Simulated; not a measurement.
**Transmission past a defect: Al wire of staggered 3-rings, O in place of one Al**

Aim: how much does this defect scatter, and at which energies?

Calculated with an electronic-structure code; DFT PBE, plane waves, PAW; relaxation of a wire's period, in the first sound run; inputs show where later runs differ.

## 1. The starting structure

The cell holds 6 atoms: 6 Al. Its edges and angles: a = 10.033 Å, b = 9.600 Å, c = 4.685 Å, α = 90.0°, β = 90.0°, γ = 90.0°. Vacuum lies along a and b. The structure's axis is c.

## 2. Relaxing the period

Band widths follow the bond lengths, so the wire is relaxed first. The atoms and the third cell vector are free; the box across stays fixed as vacuum. A Fermi-Dirac smearing is set since the result may be a metal. The pressure printed is a third of the stress's trace over the whole box, vacuum included; only the stress along the axis is relaxed.

File input.yaml:

```yaml
crystal:
  lattice:
    - [10.033, 0.0, 0.0]
    - [0.0, 9.6, 0.0]
    - [0.0, 0.0, 4.6850066894]
  atoms:
    - { symbol: Al, position: [0.419432704, 0.645789288, 0.0] }
    - { symbol: Al, position: [0.419432704, 0.354166667, 0.0] }
    - { symbol: Al, position: [0.661085743, 0.499977978, 0.0] }
    - { symbol: Al, position: [0.33888169, 0.499977978, 0.5] }
    - { symbol: Al, position: [0.58053473, 0.645789288, 0.5] }
    - { symbol: Al, position: [0.58053473, 0.354166667, 0.5] }
kpoints:
  mp_grid: { grid: [1, 1, 18] }
scf:
  occupations: { method: fermi_dirac, width: 0.05 }
hamiltonian:
  xc: pbe
relax:
  cell: { fix: [a, b, alpha, beta, gamma] }
  max_steps: 60
```

On the command line:

```bash
> dft run input.yaml --threads 4 --pin off --max-ram 16384MiB --backend cpu --events-out ev --progress --plain --runs-dir out
```

Numbers of over 12 decimals in the logs are rounded to 6 here.

The log of the run:

```text
Engine: dft, aarch64-unknown-linux-gnu
Pseudopotentials: kind: paw
Pseudopotential: Al, paw, valence charge 3, recommended cutoff 420 eV (normal), Al.paw
Functional definition: PBE
  parameter kappa = 0.804
  parameter beta = 0.066725
  exchange = pbe_x(kappa = kappa, mu = beta*pi^2/3)
  correlation = pbe_c(beta = beta)
Crystal: 6 atoms, lattice volume = 451.245 Å³
Basis set: ecut = 420 eV, 8795 PW (Γ), exchange–correlation on 144×144×64 points (8 copies of the dense FFT grid, shifted against one another)
Bands: 15, of which v1, the nominal top of the filled ones, is band 9 counted from 1 (8 counted from 0)
Symmetry: 8 space group operations
Space group: Pmma (ITA 51), of the structure as read, at distance tolerance 7.7e-5 Å
k-points: 10 of 18
Non-local potential: Al, projectors of the file, l = 0: 2, l = 1: 2, l = 2: 1
PAW form: soft (Blöchl's): semilocal exchange-correlation on the pseudo side does not see the compensation charge
PAW one-centre angular grid: Al, 110 points (default); XC on 64 Gauss nodes
Initial density: superposition of atomic densities (neutral atoms: chi_scale 0, normalization atom), corrected by the library's trained network
Initial wavefunctions: pseudopotential atomic-orbital guess
Functional: x = pbe(κ = 0.804, μ = 0.219515), c = pbe(β = 0.066725)
SCF iter   1: F=—  HF=-3220.038030 eV  |F-HF|=—  |Δ(HF+E_count)|=         —  Δρ=1.27e-3  dr2=1.56e-2  ethr=1.77e-3  ⟨swp⟩=9.3  Hψ=1171  notcnv=0
preconditioner: auto → LDOS  [insulator: Δε(μ)=0.209 eV  Ē_g=5.066 eV  σ=0.050 eV  W_gap=0.78  n_scr=30 (ndim 8)  ℏωp=7.4 eV  f_vac=0.424  D(μ)=1.47/eV (n_scr^D=4)  ε∞_Penn≈3.1  β→1.0]
SCF iter   2: F=—  HF=-3220.039018 eV  |F-HF|=—  |Δ(HF+E_count)|=   9.88e-4  Δρ=4.49e-4  dr2=2.81e-3  ethr=8.64e-5  ⟨swp⟩=2.0  Hψ=376  notcnv=0  defer=4
SCF iter   3: F=—  HF=-3220.038897 eV  |F-HF|=—  |Δ(HF+E_count)|=   1.21e-4  Δρ=1.49e-4  dr2=3.80e-4  ethr=1.56e-5  ⟨swp⟩=2.2  Hψ=233  notcnv=0  defer=4
SCF iter   4: F=—  HF=-3220.038865 eV  |F-HF|=—  |Δ(HF+E_count)|=   3.27e-5  Δρ=3.27e-5  dr2=1.22e-5  ethr=2.11e-6  ⟨swp⟩=2.2  Hψ=222  notcnv=0  defer=4
SCF iter   5: F=—  HF=-3220.038953 eV  |F-HF|=—  |Δ(HF+E_count)|=   8.87e-5  Δρ=6.19e-6  dr2=5.33e-7  ethr=6.77e-8  ⟨swp⟩=2.2  Hψ=248  notcnv=0  defer=4
SCF iter   6: F=-3220.038953 eV  HF=-3220.038953 eV  |F-HF|=3.17e-10  |Δ(HF+E_count)|=   9.71e-8  Δρ=6.69e-7  dr2=4.60e-9  ethr=5.56e-10  ⟨swp⟩=5.1  Hψ=564  notcnv=0
SCF 1 converged in 6 iterations: F = -3220.038953 eV  dr2 = 4.60e-9
  greatest PAW one-centre occupation: 0.497 electrons in one spin orbital (limit 2), on the Al atom at site 5 (counted from 0), in its partial waves of l = 0
relax step   1: F+E_penalty+E_count = -3220.03895343 eV  Δ(F+E_penalty+E_count) = +0.000e0 eV  max|allowed force component| = 4.769e-2 eV/Å  Δτ_max = 0.0000 Å  P = -1.232 GPa  Ω = 451.245 Å³  fix = [a, b, alpha, beta, gamma]  reactions: a -0.248, b -0.278 GPa  (6 SCF iters, dr2 threshold 1.00e-7 eV, accepted)
Crystal: 6 atoms, lattice volume = 429.221 Å³
Basis set: ecut = 420 eV, 8415 PW (Γ), exchange–correlation on 144×144×64 points (8 copies of the dense FFT grid, shifted against one another)
Initial density: handed on by an earlier stage of this run
Initial wavefunctions: those handed on with the density
iter 1 solved again at ethr=5.34e-4 eV; its pass at ethr=3.10e-3 eV (dr2=9.61e-2 eV) is discarded
SCF iter   1: F=—  HF=-3220.352454 eV  |F-HF|=—  |Δ(HF+E_count)|=         —  Δρ=2.12e-3  dr2=1.02e-1  ethr=5.34e-4  ⟨swp⟩=1.2  Hψ=1187  notcnv=0
preconditioner: auto → LDOS  [insulator: Δε(μ)=0.122 eV  Ē_g=5.240 eV  σ=0.050 eV  W_gap=0.54  n_scr=30 (ndim 8)  ℏωp=7.6 eV  f_vac=0.423  D(μ)=2.64/eV (n_scr^D=8)  ε∞_Penn≈3.1  β→1.0]
SCF iter   2: F=—  HF=-3220.332847 eV  |F-HF|=—  |Δ(HF+E_count)|=   1.96e-2  Δρ=1.68e-3  dr2=4.93e-2  ethr=5.34e-4  ⟨swp⟩=3.0  Hψ=297  notcnv=0
SCF iter   3: F=—  HF=-3220.326801 eV  |F-HF|=—  |Δ(HF+E_count)|=   6.05e-3  Δρ=2.18e-4  dr2=1.06e-3  ethr=2.74e-4  ⟨swp⟩=2.2  Hψ=270  notcnv=0
SCF iter   4: F=—  HF=-3220.326616 eV  |F-HF|=—  |Δ(HF+E_count)|=   1.85e-4  Δρ=4.63e-5  dr2=1.63e-5  ethr=5.87e-6  ⟨swp⟩=2.1  Hψ=317  notcnv=0
SCF iter   5: F=—  HF=-3220.326796 eV  |F-HF|=—  |Δ(HF+E_count)|=   1.80e-4  Δρ=7.47e-6  dr2=2.41e-7  ethr=3.33e-9  ⟨swp⟩=4.7  Hψ=741  notcnv=0
SCF iter   6: F=-3220.326796 eV  HF=-3220.326796 eV  |F-HF|=5.07e-9  |Δ(HF+E_count)|=   3.49e-7  Δρ=1.42e-6  dr2=1.49e-8  ethr=1.34e-9  ⟨swp⟩=2.9  Hψ=568  notcnv=0
SCF 2 converged in 6 iterations: F = -3220.326796 eV  dr2 = 1.49e-8
relax step   2: F+E_penalty+E_count = -3220.32679595 eV  Δ(F+E_penalty+E_count) = -2.878e-1 eV  max|allowed force component| = 3.876e-2 eV/Å  Δτ_max = 0.0104 Å  P = -0.612 GPa  Ω = 429.221 Å³  energy of the carried Pulay correction = +1.767e-3 eV  fix = [a, b, alpha, beta, gamma]  reactions: a -0.235, b -0.311 GPa  (6 SCF iters, dr2 threshold 6.00e-7 eV, accepted)
Crystal: 6 atoms, lattice volume = 414.317 Å³
Basis set: ecut = 420 eV, 8063 PW (Γ), exchange–correlation on 144×144×64 points (8 copies of the dense FFT grid, shifted against one another)
iter 1 solved again at ethr=2.37e-4 eV; its pass at ethr=3.10e-3 eV (dr2=4.27e-2 eV) is discarded
SCF iter   1: F=—  HF=-3220.406482 eV  |F-HF|=—  |Δ(HF+E_count)|=         —  Δρ=1.48e-3  dr2=4.40e-2  ethr=2.37e-4  ⟨swp⟩=1.4  Hψ=1194  notcnv=0
preconditioner: auto → LDOS  [metal: Δε(μ)=0.038 eV  Ē_g=5.342 eV  σ=0.050 eV  W_gap=0.19  n_scr=30 (ndim 8)  ℏωp=7.7 eV  f_vac=0.430  D(μ)=4.11/eV (n_scr^D=12)  β→1.0]
SCF iter   2: F=—  HF=-3220.393804 eV  |F-HF|=—  |Δ(HF+E_count)|=   1.27e-2  Δρ=9.52e-4  dr2=8.77e-3  ethr=2.37e-4  ⟨swp⟩=2.6  Hψ=278  notcnv=0
SCF iter   3: F=—  HF=-3220.394292 eV  |F-HF|=—  |Δ(HF+E_count)|=   4.88e-4  Δρ=1.60e-4  dr2=7.20e-4  ethr=4.87e-5  ⟨swp⟩=2.1  Hψ=285  notcnv=0
SCF iter   4: F=—  HF=-3220.394188 eV  |F-HF|=—  |Δ(HF+E_count)|=   1.04e-4  Δρ=3.74e-5  dr2=2.22e-5  ethr=4.00e-6  ⟨swp⟩=2.1  Hψ=230  notcnv=0
SCF iter   5: F=—  HF=-3220.394277 eV  |F-HF|=—  |Δ(HF+E_count)|=   8.89e-5  Δρ=6.39e-6  dr2=5.68e-7  ethr=3.33e-9  ⟨swp⟩=4.5  Hψ=729  notcnv=0
SCF iter   6: F=-3220.394277 eV  HF=-3220.394277 eV  |F-HF|=3.71e-9  |Δ(HF+E_count)|=   1.17e-7  Δρ=1.55e-6  dr2=1.78e-8  ethr=3.15e-9  ⟨swp⟩=3.1  Hψ=594  notcnv=0
SCF 3 converged in 6 iterations: F = -3220.394277 eV  dr2 = 1.78e-8
relax step   3: F+E_penalty+E_count = -3220.39427737 eV  Δ(F+E_penalty+E_count) = -6.748e-2 eV  max|allowed force component| = 1.547e-1 eV/Å  Δτ_max = 0.0080 Å  P = +0.108 GPa  Ω = 414.317 Å³  energy of the carried Pulay correction = +3.014e-3 eV  fix = [a, b, alpha, beta, gamma]  reactions: a +0.120, b +0.081 GPa  (6 SCF iters, dr2 threshold 6.00e-7 eV, accepted)
[...]
relax step   4: F+E_penalty+E_count = -3220.39042640 eV  Δ(F+E_penalty+E_count) = +3.851e-3 eV  max|allowed force component| = 8.093e-2 eV/Å  Δτ_max = 0.0519 Å  P = -0.200 GPa  Ω = 408.765 Å³  energy of the carried Pulay correction = +3.489e-3 eV  fix = [a, b, alpha, beta, gamma]  (5 SCF iters, dr2 threshold 6.00e-7 eV, rejected (line search))
[...]
relax step   5: F+E_penalty+E_count = -3220.40403563 eV  Δ(F+E_penalty+E_count) = -9.758e-3 eV  max|allowed force component| = 9.147e-3 eV/Å  Δτ_max = 0.0242 Å  P = -0.106 GPa  Ω = 413.156 Å³  energy of the carried Pulay correction = +3.113e-3 eV  fix = [a, b, alpha, beta, gamma]  reactions: a -0.188, b -0.242 GPa  (8 SCF iters, accepted)
[...]
relax step   6: F+E_penalty+E_count = -3220.40372971 eV  Δ(F+E_penalty+E_count) = +3.059e-4 eV  max|allowed force component| = 3.110e-2 eV/Å  Δτ_max = 0.0133 Å  P = -0.128 GPa  Ω = 414.487 Å³  energy of the carried Pulay correction = +2.999e-3 eV  fix = [a, b, alpha, beta, gamma]  (6 SCF iters, dr2 threshold 3.03e-8 eV, rejected (line search))
[...]
relax step   7: F+E_penalty+E_count = -3220.40436421 eV  Δ(F+E_penalty+E_count) = -3.286e-4 eV  max|allowed force component| = 3.761e-3 eV/Å  Δτ_max = 0.0029 Å  P = -0.135 GPa  Ω = 413.892 Å³  energy of the carried Pulay correction = +3.050e-3 eV  fix = [a, b, alpha, beta, gamma]  reactions: a -0.182, b -0.248 GPa  (7 SCF iters, accepted)
Basis set: ecut = 420 eV, 8063 PW (Γ), exchange–correlation on 144×144×60 points (8 copies of the dense FFT grid, shifted against one another)
Initial wavefunctions: pseudopotential atomic-orbital guess (no wavefunctions were taken with the density)
iter 1 solved again at ethr=1.06e-6 eV; its pass at ethr=3.10e-3 eV (dr2=1.91e-4 eV) is discarded
SCF iter   1: F=—  HF=-3220.402821 eV  |F-HF|=—  |Δ(HF+E_count)|=         —  Δρ=2.39e-5  dr2=2.20e-7  ethr=1.06e-6  ⟨swp⟩=3.5  Hψ=1561  notcnv=0
eigensolver tolerance schedule: the retry pair's looser diagonalisation over-reported the residual by 867.17 of it (diagonalisation noise at 0.42 of the residual, at the tolerance the schedule requests for it); recorded, not acted on — ethr = c·dr2/N_el stays at c = 1.0e-1
preconditioner: auto → LDOS  [metal: Δε(μ)=0.028 eV  Ē_g=5.244 eV  σ=0.050 eV  W_gap=0.14  n_scr=30 (ndim 8)  ℏωp=7.7 eV  f_vac=0.429  D(μ)=5.24/eV (n_scr^D=22)  β→1.0]
SCF iter   2: F=—  HF=-3220.402954 eV  |F-HF|=—  |Δ(HF+E_count)|=   1.33e-4  Δρ=1.41e-6  dr2=9.66e-9  ethr=1.22e-9  ⟨swp⟩=3.0  Hψ=326  notcnv=0
SCF iter   3: F=—  HF=-3220.402954 eV  |F-HF|=—  |Δ(HF+E_count)|=   6.07e-9  Δρ=3.66e-7  dr2=1.26e-9  ethr=5.36e-11  ⟨swp⟩=2.2  Hψ=243  notcnv=0
SCF iter   4: F=—  HF=-3220.402954 eV  |F-HF|=—  |Δ(HF+E_count)|=  1.70e-10  Δρ=9.33e-8  dr2=1.03e-10  ethr=7.00e-12  ⟨swp⟩=2.5  Hψ=241  notcnv=0
SCF iter   5: F=-3220.402954 eV  HF=-3220.402954 eV  |F-HF|=1.82e-12  |Δ(HF+E_count)|=  1.32e-11  Δρ=3.16e-8  dr2=9.38e-12  ethr=1.00e-12  ⟨swp⟩=5.0  Hψ=527  notcnv=0
SCF 8 converged in 5 iterations: F = -3220.402954 eV  dr2 = 9.38e-12
relax step   8: F+E_penalty+E_count = -3220.40295397 eV  Δ(F+E_penalty+E_count) = +1.410e-3 eV  max|allowed force component| = 3.780e-3 eV/Å  Δτ_max = 0.0000 Å  P = -0.142 GPa  Ω = 413.892 Å³  fix = [a, b, alpha, beta, gamma]  reactions: a -0.187, b -0.253 GPa  stress off target by 1.32e-2 GPa on what of the cell is left free  SCF on the basis re-selected at this cell (its energy is not comparable with the rows above)  (5 SCF iters)
basis re-selected at this cell: Δ(F+E_penalty+E_count) = +1.410e-3 eV, ΔP = -0.007 GPa vs the last step (what re-selecting the basis moved, of the pressure what is left beyond the Pulay correction that the steps carried, after the strain that the cell walked since its last selection, with what the two solves' SCF thresholds leave and, on support functions, any second-order correction that the steps lacked; it is no measure of the basis error at this ecutwfc). The dense FFT grid was sized anew with the basis: this SCF ran on 72×72×30 points, the steps before it on 72×72×32, so part of this shift can come from that change (see relax.cell in the input reference). [rest of the remark cut]
SCF converged after 5 iterations
Free energy (F): -3220.402954 eV
Harris-Foulkes:  -3220.402954 eV  (|F-HF|=1.82e-12)
Internal energy: -3220.365702 eV  (E = F + TS)
E sigma→0 (E₀):  -3220.384328 eV
Entropy (-TS):   -0.037252 eV (-6.209 meV/atom)
Fermi energy:    -1.208228 eV
--- Per-component energies (eV) ---
  E_band       = -84.481265
  E_kinetic    = 120.411410
  E_local      = -765.155043  (includes V_loc(G=0)·N_el)
  E_nonlocal   = 66.364626
  E_hartree    = 337.781324
  E_xc         = -228.061693
  E_vxc        = -159.525189  (∫ρ·V_xc dr)
  E_paw        = -2804.065947  (= ΣΔE_a)
  E_vpaw       = -22.139638  (= ΣTr[D̂ρ^β])
  E_aug_tail   = -0.000012  (compensation charges beyond the density's cutoff)
  E_ewald      = 52.359634
  E_smearing   = -0.037252  (= −TS)
  E_closure    = -0.000000  (closes the sum)
  Σ components = -3220.402954   (vs F -3220.402954, Δ=0.00e0)
--- Forces (eV/Å), atoms counted from 1 ---
  atom   1  Al     0.00377968    -0.00086562     0.00000000
  atom   2  Al     0.00377968     0.00086562     0.00000000
  atom   3  Al    -0.00369667     0.00000000     0.00000000
  atom   4  Al     0.00369667     0.00000000     0.00000000
  atom   5  Al    -0.00377968    -0.00086562     0.00000000
  atom   6  Al    -0.00377968     0.00086562     0.00000000
  max |Σ_I F_I| component: 0.00e0 eV/Å
--- Stress (GPa, compression-positive) ---
       -0.186935       0.000000       0.000000
        0.000000      -0.253076       0.000000
        0.000000       0.000000       0.013158
  P = ⅓ Tr σ = -0.1423 GPa (-1.423 kbar)
--- Relaxed structure (7 steps of the walk, 5 accepted, 1 SCFs on fresh bases) ---
  F+E_penalty+E_count = -3220.40295397 eV   max|allowed force component| = 3.780e-3 eV/Å   (the final SCF, on the basis selected at the relaxed cell)
  cell:  # Å, volume = 413.8923 Å³
    - [10.033, 0.0, 0.0]
    - [0.0, 9.6, 0.0]
    - [0.0, 0.0, 4.297198]
  atoms:
    - { symbol: Al, position: [0.418532, 0.648345, 0.0] }
    - { symbol: Al, position: [0.418532, 0.351611, 0.0] }
    - { symbol: Al, position: [0.663899, 0.499978, 0.0] }
    - { symbol: Al, position: [0.336069, 0.499978, 0.5] }
    - { symbol: Al, position: [0.581436, 0.648345, 0.5] }
    - { symbol: Al, position: [0.581436, 0.351611, 0.5] }
```

The job ended after 12 s (4 threads of Arm Neoverse V1, shared host; peak memory 0.65 GiB).

Relaxation path:

| step | energy less that of the first step (eV) | largest force component (eV/Å) | pressure (GPa) | volume (Å³) |
| --- | --- | --- | --- | --- |
| 1 | 0.0000 | 0.0477 | -1.23 | 451.24 |
| 2 | -0.2878 | 0.0388 | -0.61 | 429.22 |
| 3 | -0.3553 | 0.1547 | 0.11 | 414.32 |
| 4 | -0.3515 | 0.0809 | -0.20 | 408.77 |
| 5 | -0.3651 | 0.0091 | -0.11 | 413.16 |
| 6 | -0.3648 | 0.0311 | -0.13 | 414.49 |
| 7 | -0.3654 | 0.0038 | -0.14 | 413.89 |
| 8* | -0.3640 | 0.0038 | -0.14 | 413.89 |

Relaxation steps marked * repeat the geometry before them on a plane-wave basis chosen anew for their cell, so energy and pressure can jump there. Relaxation steps 4, 6 were tried and not accepted.

The run keeps the 8 symmetry operations that it works with, so distortions that break them were not tested.

| cell as run | before | after | change |
| --- | --- | --- | --- |
| c (Å) | 4.685 | 4.297 | -8.3 % |

The atoms that moved most (Å, along periodic axes as changes of fractional coordinates times the final cell, across vacuum about the mean position):

| atom | dx | dy | dz | length |
| --- | --- | --- | --- | --- |
| Al3 | 0.028 | 0.000 | 0.000 | 0.028 |
| Al4 | -0.028 | 0.000 | 0.000 | 0.028 |
| Al1 | -0.009 | 0.025 | 0.000 | 0.026 |
| Al5 | 0.009 | 0.025 | 0.000 | 0.026 |
| Al2 | -0.009 | -0.025 | 0.000 | 0.026 |
| Al6 | 0.009 | -0.025 | 0.000 | 0.026 |

Final coordinates:

```xyz
6
Lattice="10.0330 0.0000 0.0000 0.0000 9.6000 0.0000 0.0000 0.0000 4.2972" Properties=species:S:1:pos:R:3
Al    4.1991    6.2241    0.0000
Al    4.1991    3.3755    0.0000
Al    6.6609    4.7998    0.0000
Al    3.3718    4.7998    2.1486
Al    5.8335    6.2241    2.1486
Al    5.8335    3.3755    2.1486
```

This step gave:

- energy at zero smearing: -3220.3843 eV
- cell length along the wire: 4.297 Å

The cell's length comes to 4.297 Å with spin left out.

(Part 1 of 3 ends here.)

[Logs are printed without paths, hosts, clocks, repeated set-up lines and the standing remarks that a program may print on its own settings, such as how far it seeks lower states.]

[Hosts, paths, dates, database ids (printed as entryN), source tags and the programs' standing remarks are cut or masked in the printed files.]
